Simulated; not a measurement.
Level of theory: DFT PBE, scalar-relativistic, plane waves, PAW. All cells share a 420 eV cutoff and Γ-centred k meshes spaced at most about 0.3 Å⁻¹ (about 0.25 or finer for metals, 2π included). No spin polarisation.

All energies are static (0 K, no zero-point motion).

Two forms of GaS5 were relaxed alike.

A.

```xyz
6
Lattice="-3.5806 3.5806 2.3884 3.5806 -3.5806 2.3884 3.5806 3.5806 -2.3884" Properties=species:S:1:pos:R:3 pbc="T T T"
Ga    0.0000    0.0000    0.0000
S     1.8284    1.8284    2.3884
S     1.8284   -1.8284    2.3884
S    -1.8284    1.8284    2.3884
S     1.7522    1.7522    0.0000
S     0.0000    0.0000    2.3884
```

B.

```xyz
6
Lattice="4.9606 0.0000 0.0000 0.0000 4.9606 0.0000 0.0000 0.0000 4.8752" Properties=species:S:1:pos:R:3 pbc="T T T"
Ga    0.0000    0.0000    0.0000
S     0.0000    2.4803    2.4376
S     2.4803    0.0000    2.4376
S     0.0000    2.4803    0.0000
S     2.4803    0.0000    0.0000
S     0.0000    0.0000    2.4376
```

Question: Which placement of the atoms is lower in energy, and by how much?

Answer: B is lower, by 68 meV/atom. The two share one framework of sites and differ in which element sits where. A has space group I4/mmm (No. 139), 20.4 Å³/atom and no gap on its mesh; B has space group P4/mmm (No. 123), 20.0 Å³/atom and no gap. Counting S atoms around Ga (those within 1.25 times the shortest such distance or 1.15 times the sum of covalent radii, 1.27 where that leaves under three), A and B both have Ga 6. A holds S–S chains (shortest 2.39 Å); in B the shortest S–S distance is 2.44 Å, near bonding range too. Even the lower one lies +0.21 eV/atom against the reference forms of the elements (uncorrected), so neither is stable at this level. In A, Ga has 6 S at 2.39–2.48 Å; S on a site of symmetry m2m is surrounded by 2 S at 2.39 Å, 1 Ga at 2.48 Å and 1 S at 2.59 Å; around S on a site of symmetry 4/mmm lie 2 Ga at 2.39 Å and 4 S at 2.59 Å. In B, around Ga lie 6 S at 2.44–2.48 Å; S on a site of symmetry mmm is surrounded by 4 S at 2.44–2.48 Å; around S on a second site of symmetry mmm lie 2 S at 2.44 Å and 2 Ga at 2.48 Å; 1 more site not described. Both come from invented guesses.

In I4/mmm, P4/mmm an odd number of electrons in the primitive cell allows no gap without spin; a larger cell or a magnetic state could open one. Cells relaxed within their symmetry can be saddle points.
